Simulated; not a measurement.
# InRh: what the functional changes

Aim: hold the geometry of InRh and change the functional (LDA, PBEsol, r²SCAN), with LAPW and PAW, to see how pressure and electronic structure move. Some runs scale the volume too.

Method: DFT, scalar-relativistic, functionals as named in each step.

## 1. The structure to begin with

The structure is cubic, space group Pm-3m (No. 221). The conventional cell has a = 3.196 Å, b = 3.196 Å, c = 3.196 Å, α = 90.00°, β = 90.00°, γ = 90.00°. Around In (site symmetry m-3m) lie 8 Rh at 2.77 Å. Rh (site symmetry m-3m) has 8 In at 2.77 Å as nearest neighbours.

As a file:

```cif
data_structure
_symmetry_space_group_name_H-M 'P 1'
_symmetry_Int_Tables_number 1
_cell_length_a 3.1960
_cell_length_b 3.1960
_cell_length_c 3.1960
_cell_angle_alpha 90.000
_cell_angle_beta 90.000
_cell_angle_gamma 90.000
_cell_volume 32.65
loop_
_atom_site_label
_atom_site_type_symbol
_atom_site_fract_x
_atom_site_fract_y
_atom_site_fract_z
_atom_site_occupancy
In1 In 0.50000 0.50000 0.50000 1
Rh1 Rh 0.00000 0.00000 0.00000 1
```

Atoms are numbered in the order of the input: In1, Rh2.

## 2. LDA, LAPW

input.yaml

```yaml
crystal:
  lattice:
    - [3.196, 0.0, 0.0]
    - [0.0, 3.196, 0.0]
    - [0.0, 0.0, 3.196]
  atoms:
    - { symbol: In, position: [0.5, 0.5, 0.5] }
    - { symbol: Rh, position: [0.0, 0.0, 0.0] }
kpoints:
  mp_grid: { grid: [13, 13, 13] }
  band_path:
    path:
      - [0.0, 0.0, 0.0]
      - [0.0, 0.5, 0.0]
      - [0.5, 0.5, 0.0]
      - [0.0, 0.0, 0.0]
      - [0.5, 0.5, 0.5]
      - [0.0, 0.5, 0.0]
      - [0.5, 0.5, 0.5]
      - [0.5, 0.5, 0.0]
    npoints: 5
scf:
  occupations: { method: fermi_dirac, width: 0.03 }
hamiltonian:
  xc: lda
  pseudopotentials: { kind: all_electron, lapw: { basis_error: 0.00025 } }
output:
  forces: true
  stress: true
  eigenvalues: true
```

## 3. LDA, PAW

Changes to input.yaml since step 2:

```diff
@@ -25,3 +25,3 @@
   xc: lda
-  pseudopotentials: { kind: all_electron, lapw: { basis_error: 0.00025 } }
+  pseudopotentials: { kind: paw }
 output:
@@ -30 +30,2 @@
   eigenvalues: true
+  efg: { contact_densities: true }
```

## 4. PBEsol, LAPW

Changes to input.yaml since step 3:

```diff
@@ -24,4 +24,4 @@
 hamiltonian:
-  xc: lda
-  pseudopotentials: { kind: paw }
+  xc: pbesol
+  pseudopotentials: { kind: all_electron, lapw: { basis_error: 0.00025 } }
 output:
@@ -30,2 +30 @@
   eigenvalues: true
-  efg: { contact_densities: true }
```

## 5. PBEsol, PAW

Changes to input.yaml since step 4:

```diff
@@ -25,3 +25,3 @@
   xc: pbesol
-  pseudopotentials: { kind: all_electron, lapw: { basis_error: 0.00025 } }
+  pseudopotentials: { kind: paw }
 output:
@@ -30 +30,2 @@
   eigenvalues: true
+  efg: { contact_densities: true }
```

## 6. PBEsol, LAPW, volume × 1.04

input.yaml

```yaml
crystal:
  lattice:
    - [3.2380574546, 0.0, 0.0]
    - [0.0, 3.2380574546, 0.0]
    - [0.0, 0.0, 3.2380574546]
  atoms:
    - { symbol: In, position: [0.5, 0.5, 0.5] }
    - { symbol: Rh, position: [0.0, 0.0, 0.0] }
kpoints:
  mp_grid: { grid: [13, 13, 13] }
scf:
  occupations: { method: fermi_dirac, width: 0.03 }
hamiltonian:
  xc: pbesol
  pseudopotentials: { kind: all_electron, lapw: { basis_error: 0.00025 } }
output:
  forces: true
  stress: true
  eigenvalues: true
```

## 7. PBEsol, PAW, volume × 1.04

Changes to input.yaml since step 6:

```diff
@@ -14,3 +14,3 @@
   xc: pbesol
-  pseudopotentials: { kind: all_electron, lapw: { basis_error: 0.00025 } }
+  pseudopotentials: { kind: paw }
 output:
@@ -19 +19,2 @@
   eigenvalues: true
+  efg: { contact_densities: true }
```

## 8. r²SCAN, LAPW

input.yaml

```yaml
crystal:
  lattice:
    - [3.196, 0.0, 0.0]
    - [0.0, 3.196, 0.0]
    - [0.0, 0.0, 3.196]
  atoms:
    - { symbol: In, position: [0.5, 0.5, 0.5] }
    - { symbol: Rh, position: [0.0, 0.0, 0.0] }
kpoints:
  mp_grid: { grid: [13, 13, 13] }
  band_path:
    path:
      - [0.0, 0.0, 0.0]
      - [0.0, 0.5, 0.0]
      - [0.5, 0.5, 0.0]
      - [0.0, 0.0, 0.0]
      - [0.5, 0.5, 0.5]
      - [0.0, 0.5, 0.0]
      - [0.5, 0.5, 0.5]
      - [0.5, 0.5, 0.0]
    npoints: 5
scf:
  occupations: { method: fermi_dirac, width: 0.03 }
hamiltonian:
  xc: r2scan
  pseudopotentials: { kind: all_electron, lapw: { basis_error: 0.00025 } }
output:
  forces: true
  stress: true
  eigenvalues: true
```

## 9. r²SCAN, PAW

Changes to input.yaml since step 8:

```diff
@@ -25,3 +25,3 @@
   xc: r2scan
-  pseudopotentials: { kind: all_electron, lapw: { basis_error: 0.00025 } }
+  pseudopotentials: { kind: paw }
 output:
@@ -30 +30,2 @@
   eigenvalues: true
+  efg: { contact_densities: true }
```

## 10. r²SCAN, LAPW, volume × 1.04

input.yaml

```yaml
crystal:
  lattice:
    - [3.2380574546, 0.0, 0.0]
    - [0.0, 3.2380574546, 0.0]
    - [0.0, 0.0, 3.2380574546]
  atoms:
    - { symbol: In, position: [0.5, 0.5, 0.5] }
    - { symbol: Rh, position: [0.0, 0.0, 0.0] }
kpoints:
  mp_grid: { grid: [13, 13, 13] }
scf:
  occupations: { method: fermi_dirac, width: 0.03 }
hamiltonian:
  xc: r2scan
  pseudopotentials: { kind: all_electron, lapw: { basis_error: 0.00025 } }
output:
  forces: true
  stress: true
  eigenvalues: true
```

## 11. r²SCAN, PAW, volume × 1.04

Changes to input.yaml since step 10:

```diff
@@ -14,3 +14,3 @@
   xc: r2scan
-  pseudopotentials: { kind: all_electron, lapw: { basis_error: 0.00025 } }
+  pseudopotentials: { kind: paw }
 output:
@@ -19 +19,2 @@
   eigenvalues: true
+  efg: { contact_densities: true }
```

(Steps that only read results are left out.)

**Question.** What will these runs give? Wanted: pressure, LDA; pressure, PBEsol; pressure, r²SCAN; pressure, PBEsol, LAPW, volume × 1.04; pressure, r²SCAN, LAPW, volume × 1.04.

As calculated:

| quantity | value |
| --- | --- |
| pressure, LDA (LAPW) | -5.79 GPa |
| pressure, PBEsol (LAPW) | -1.11 GPa |
| pressure, r²SCAN (LAPW) | 1.40 GPa |
| pressure, PBEsol, LAPW, volume × 1.04 | -7.09 GPa |
| pressure, r²SCAN, LAPW, volume × 1.04 | -4.91 GPa |

At the same cell the pressure rises in the order LDA (-5.8 GPa) < PBEsol (-1.1 GPa) < r²SCAN (1.4 GPa) (LAPW): the lower it is, the smaller the cell that the functional wants. A straight line through the two PBEsol volumes puts zero pressure near 16.20 Å³/atom. A straight line through the two r²SCAN volumes puts zero pressure near 16.47 Å³/atom. Over the pairs set side by side here (LDA, PBEsol, PBEsol, r²SCAN, r²SCAN), PAW stays within 0.09 GPa of LAPW.

Timing: 10 timed runs behind this (inputs of 2 atoms) needed 4.6 to 47 s of wall time each (median 19 s), on one thread (processor not recorded). The program was a development build.
